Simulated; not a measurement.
Computed with an electronic-structure code, DFT PBE, scalar-relativistic, plane waves, PAW. Settings: cutoff 420 eV, Γ-centred meshes spaced at most about 0.3 Å⁻¹, and about 0.25 Å⁻¹ or finer for metals (2π included), Gaussian smearing. No spin polarisation.

All energies are static (0 K, no zero-point motion).

Compare these two cells of GaSe5, each relaxed at this level.

A.

```
Ga Se
1.0
     7.14509    0.00000    0.00000
    -3.57255    6.18783    0.00000
     0.00000    0.00000    3.64642
Ga Se
1 5
Direct
  0.00000 0.00000 0.00000
  0.50000 0.50000 0.50000
  0.66667 0.33333 0.00000
  0.00000 0.50000 0.50000
  0.33333 0.66667 0.00000
  0.50000 0.00000 0.50000
```

B.

```
Ga Se
1.0
     6.42783    0.00000    0.00000
    -3.21391    5.56666    0.00000
     0.00000    0.00000    3.72493
Ga Se
1 5
Direct
  0.00000 0.00000 0.50000
  0.67395 0.00000 0.00000
  0.00000 0.67395 0.00000
  0.32605 0.32605 0.00000
  0.33333 0.66667 0.50000
  0.66667 0.33333 0.50000
```

Question: Which form is favoured at zero pressure, and by what margin per atom?

Answer: B is lower, by 115 meV/atom. A has space group P6/mmm (No. 191), 26.9 Å³/atom and no gap on its mesh; B has space group P-62m (No. 189), 22.2 Å³/atom and no gap. Counting Se atoms around Ga (those within 1.25 times the shortest such distance or 1.15 times the sum of covalent radii, 1.27 where that leaves under three; the shortest distance is added where it exceeds 1.18 times the sum of covalent radii), A has Ga 18 from 4.0 Å and B has Ga 6. The denser one is the lower, and pressure would at first widen the difference. Even the lower one lies +0.20 eV/atom against the reference forms of the elements (uncorrected), so neither is stable at this level. In A, around Ga lie 2 Ga at 3.65 Å and 18 Se at 4.01–4.13 Å (long against the sum of covalent radii); Se on a site of symmetry mmm is surrounded by 4 Se at 2.75 Å, 6 Se at 3.57–3.65 Å and 4 Ga at 4.01 Å; around Se on a site of symmetry -6m2 lie 6 Se at 2.75 Å, 2 Se at 3.65 Å, 3 Se at 4.13 Å and 3 Ga at 4.13 Å. In B, Ga has 6 Se at 2.80 Å; Se on a site of symmetry m2m is surrounded by 2 Ga at 2.80 Å and 4 Se at 2.86 Å; around Se on a site of symmetry -6 lie 6 Se at 2.86 Å. Both come from invented guesses. The lowest form computed isn't among them: it has space group P-6m2 (No. 187), 22.5 Å³/atom and lies 65 meV/atom below the best shown.

In P6/mmm, P-62m an odd number of electrons in the primitive cell allows no gap without spin; a larger cell or a magnetic state could open one. Cells relaxed within their symmetry can be saddle points. Some types were kept out of the candidates beforehand, so the set may lack a known form.
